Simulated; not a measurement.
**Run record: YGe₂Pd₂**

The cell (5 atoms) is YGe₂Pd₂ as a generated cell with substituted elements and displaced atoms (not relaxed).

Theory: DFT, PBE, PAW, plane waves, scalar-relativistic (development build ahead of 0.2.0).

Input:

```yaml
crystal:
  lattice:
    - [-0.005698, 4.192001, 0.000145]
    - [4.365114, -0.005698, -0.046879]
    - [2.235633, 2.092978, -4.895012]
  atoms:
    - { symbol: "Y", position: [0.945319, 0.934861, 0.013668] }
    - { symbol: Pd, position: [0.74182, 0.250412, 0.51483] }
    - { symbol: Pd, position: [0.315031, 0.778582, 0.455509] }
    - { symbol: Ge, position: [0.323866, 0.455956, 0.286387] }
    - { symbol: Ge, position: [0.575148, 0.723562, 0.758012] }
hamiltonian:
  xc: pbe
  pseudopotentials: { kind: paw }
basis:
  ecutwfc: 420
kpoints:
  mp_grid: { grid: [6, 6, 5] }
scf:
  occupations: { method: fermi_dirac, width: 0.1 }
  lower_state_search: "off"
  max_iter: 80
output:
  forces: true
  stress: true
```

Command:
```sh
dft run input.yaml --threads 2 --pin off --max-ram 5120MiB --backend cpu --events-out ev --progress --plain --runs-dir out
```

Output (shortened):

```
Pseudopotentials: kind: paw
Pseudopotential: Y, paw, valence charge 11, recommended cutoff 420 eV (normal), Y.paw
Pseudopotential: Pd, paw, valence charge 18, recommended cutoff 420 eV (normal), Pd.paw
Pseudopotential: Ge, paw, valence charge 14, recommended cutoff 420 eV (normal), Ge.paw
Functional definition: PBE
Crystal: 5 atoms, lattice volume = 89.133 Å³
Basis set: ecut = 420 eV, 1731 PW (Γ), exchange–correlation on 60×60×80 points (8 copies of the dense FFT grid, shifted against one another)
Bands: 43, of which v1, the nominal top of the filled ones, is band 38 counted from 1 (37 counted from 0)
Symmetry: 1 space group operations
Space group: P1 (ITA 1), of the structure as read, at distance tolerance 4.5e-5 Å
k-points: 92 of 180 (time reversal used)
Non-local potential: Y, projectors of the file, l = 0: 3, l = 1: 2, l = 2: 2, l = 3: 1
Non-local potential: Pd, projectors of the file, l = 0: 2, l = 1: 2, l = 2: 2, l = 3: 1
Non-local potential: Ge, projectors of the file, l = 0: 2, l = 1: 2, l = 2: 3, l = 3: 1
Initial density: superposition of atomic densities (neutral atoms: chi_scale 0, normalization atom), corrected by the library's trained network
Initial wavefunctions: pseudopotential atomic-orbital guess
Functional: x = pbe(κ = 0.804, μ = 0.2195149727645171), c = pbe(β = 0.06672455060314922)
SCF iter   1: F=—  HF=-26384.610306 eV  |F-HF|=—  |Δ(HF+E_count)|=         —  Δρ=3.03e-3  dr2=4.23e-3  ethr=1.77e-3  ⟨swp⟩=5.9  Hψ=14033  notcnv=0
preconditioner: auto → Kerker (q_TF=auto, 2.651 Å⁻¹)  [metal: Δε(μ)=0.004 eV  Ē_g=15.869 eV  σ=0.100 eV  W_gap=0.01  n_scr=32 (ndim 8)  ℏωp=29.7 eV  f_vac=0.000  D(μ)=2.10/eV (n_scr^D=10)]
SCF iter   2: F=—  HF=-26384.611093 eV  |F-HF|=—  |Δ(HF+E_count)|=   7.87e-4  Δρ=1.71e-3  dr2=1.58e-3  ethr=5.64e-6  ⟨swp⟩=2.6  Hψ=7486  notcnv=0
SCF iter   3: F=—  HF=-26384.611245 eV  |F-HF|=—  |Δ(HF+E_count)|=   1.52e-4  Δρ=5.28e-4  dr2=2.84e-4  ethr=2.10e-6  ⟨swp⟩=2.0  Hψ=6587  notcnv=0
SCF iter   4: F=—  HF=-26384.611185 eV  |F-HF|=—  |Δ(HF+E_count)|=   6.04e-5  Δρ=1.90e-4  dr2=2.80e-5  ethr=3.78e-7  ⟨swp⟩=2.0  Hψ=6585  notcnv=0
SCF iter   5: F=—  HF=-26384.611199 eV  |F-HF|=—  |Δ(HF+E_count)|=   1.42e-5  Δρ=7.08e-5  dr2=5.10e-6  ethr=3.73e-8  ⟨swp⟩=2.0  Hψ=6588  notcnv=0
SCF iter   6: F=—  HF=-26384.611198 eV  |F-HF|=—  |Δ(HF+E_count)|=   8.59e-7  Δρ=2.87e-5  dr2=8.19e-7  ethr=6.80e-9  ⟨swp⟩=2.0  Hψ=7142  notcnv=0
SCF iter   7: F=—  HF=-26384.611198 eV  |F-HF|=—  |Δ(HF+E_count)|=   6.06e-8  Δρ=1.19e-5  dr2=1.43e-7  ethr=1.09e-9  ⟨swp⟩=2.0  Hψ=6575  notcnv=0
SCF iter   8: F=-26384.611198 eV  HF=-26384.611198 eV  |F-HF|=1.91e-8  |Δ(HF+E_count)|=   1.95e-8  Δρ=4.97e-6  dr2=3.04e-8  ethr=1.33e-10  ⟨swp⟩=4.0  Hψ=13185  notcnv=0
SCF 1 converged in 8 iterations: F = -26384.611198 eV  dr2 = 3.04e-8
  greatest PAW one-centre occupation: 0.999 electrons in one spin orbital (limit 2), on the Pd atom at site 2 (counted from 0), in its partial waves of l = 0
SCF converged after 8 iterations
Free energy (F): -26384.611198 eV
Harris-Foulkes:  -26384.611198 eV  (|F-HF|=1.91e-8)
Internal energy: -26384.540881 eV  (E = F + TS)
E sigma→0 (E₀):  -26384.576039 eV
Entropy (-TS):   -0.070318 eV (-14.064 meV/atom)
Fermi energy:    15.202317 eV
--- Per-component energies (eV) ---
  E_band       = -663.527189
  E_kinetic    = 1576.232832
  E_local      = -10253.480580  (includes V_loc(G=0)·N_el)
  E_nonlocal   = 1322.819916
  E_hartree    = 4397.765057
  E_xc         = -670.860980
  E_vxc        = -763.734038  (∫ρ·V_xc dr)
  E_paw        = -14367.588208  (= ΣΔE_a)
  E_vpaw       = -1340.906064  (= ΣTr[D̂ρ^β])
  E_aug_tail   = 0.000979  (compensation charges beyond the density's cutoff)
  E_ewald      = -8389.429896
  E_smearing   = -0.070318  (= −TS)
  E_closure    = 0.000000  (closes the sum)
  Σ components = -26384.611198   (vs F -26384.611198, Δ=0.00e0)
--- Forces (eV/Å), atoms counted from 1 ---
  atom   1  Y      2.06248503     0.83736624     0.90520426
  atom   2  Pd     3.82896532    -1.03333135     1.51077128
  atom   3  Pd     7.97366193    -1.04964924    -3.77330299
  atom   4  Ge    -8.64286793    -0.13760620     4.54716798
  atom   5  Ge    -5.22228175     1.38322274    -3.18989881
  max |Σ_I F_I| component: 5.83e-5 eV/Å
--- Stress (GPa, compression-positive) ---
       40.549254       8.366427      -2.040763
        8.366427      21.466414      -0.800978
       -2.040763      -0.800978      24.149293
  P = ⅓ Tr σ = 28.7217 GPa (287.217 kbar)
```

The run took 18 s on 2 threads of Arm Neoverse V1, with other jobs on the host, peak memory 0.51 GiB.
